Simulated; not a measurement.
# Relaxing an invented Ti5Si2Te structure

Level of theory: DFT PBE, scalar-relativistic, plane waves, PAW. Cutoff 420 eV, Gaussian smearing, Γ-centred meshes. Cell and atoms relax first on a coarse mesh, the cell is then made exact in the group found at 0.06 to 0.08 Å, and last on a converged mesh; the steps can't lower the symmetry of their start. No spin polarisation.

Recipe of this trial structure of Ti5Si2Te: species swapped into a database cell of K5CuSb2 (R-3m, No. 166), with Ti on the K sites, Te on the Cu sites and Si on the Sb sites. The dimensions are guesses.

```xyz
8
Lattice="2.4166 1.3952 7.6065 -2.4166 1.3952 7.6065 0.0000 -2.7904 7.6065" Properties=species:S:1:pos:R:3 pbc="T T T"
Ti    0.0000    0.0000   11.4097
Ti    0.0000    0.0000    8.3216
Ti    0.0000    0.0000   14.4978
Ti    0.0000    0.0000    4.9470
Ti    0.0000    0.0000   17.8724
Si    0.0000    0.0000    2.0145
Si    0.0000    0.0000   20.8050
Te    0.0000    0.0000    0.0000
```

The zero of energy is the elements' standard structures at the same level; no fitted shifts are applied.

Q: What does it relax into?

A: The symmetry stays R-3m (No. 166). The volume per atom shrinks by 6.4 %, from 19.2 to 18.0 Å³. The shortest distance goes from 2.01 Å (Si–Te) to 2.49 Å (Ti–Si). The ratio c/a of the conventional cell changes by a factor of 1.39. Conventional cell: a = 4.234 Å, c = 27.823 Å. Ti on a site of symmetry -3m is surrounded by 6 Ti at 2.68 Å, 6 Si at 2.90 Å and 2 Ti at 2.90 Å; Ti on a site of symmetry 3m has 3 Si at 2.79 Å, 4 Ti at 2.90–3.04 Å and 3 Te at 3.00 Å; Ti on a second site of symmetry 3m is surrounded by 3 Si at 2.49 Å, 1 Si at 2.66 Å, 3 Ti at 2.68 Å and 3 Ti at 3.04 Å; Si has 3 Ti at 2.49 Å, 7 Ti at 2.66–2.90 Å and 1 Te at 3.07 Å; Te has 6 Ti at 3.00 Å and 2 Si at 3.07 Å.

```
Ti Si Te
1.0
     2.11695    1.22222    9.27438
    -2.11695    1.22222    9.27438
     0.00000   -2.44444    9.27438
Ti Si Te
5 2 1
Direct
  0.50000 0.50000 0.50000
  0.39560 0.39560 0.39560
  0.60440 0.60440 0.60440
  0.20618 0.20618 0.20618
  0.79382 0.79382 0.79382
  0.11043 0.11043 0.11043
  0.88957 0.88957 0.88957
  0.00000 0.00000 0.00000
```

Q: Give its energy and gap.

A:

* Formation energy: −0.38 eV/atom
* Gap on the 12×12×12 mesh of the 8-atom cell: 0 eV (a metal)

The last run used Gaussian smearing of 0.10 eV. Spin–orbit coupling, which can matter for Te, is left out. The reference form of Te is held partly by dispersion forces, which this level lacks. Symmetry constrained the relaxation, so the result can be a saddle point. Another cell of the same search, in I4/mcm, lies 0.35 eV/atom lower, so this cell isn't the stable form at this level.

Wall-clock times, where recorded: PBE single point (8 atoms), 96 s; PBE cell relaxation (3 runs, 8 to 16 atoms), 1.9 to 13 min each. They ran on one thread of Arm Neoverse V2. Launch command: `dft run input.yaml --threads 1 --pin off --max-ram 2560MiB --backend cpu --events-out ev --progress --plain --runs-dir out`. The times give a sense of scale, and aren't a controlled comparison. The hosts were shared, so the times are rough. The program was a development build.
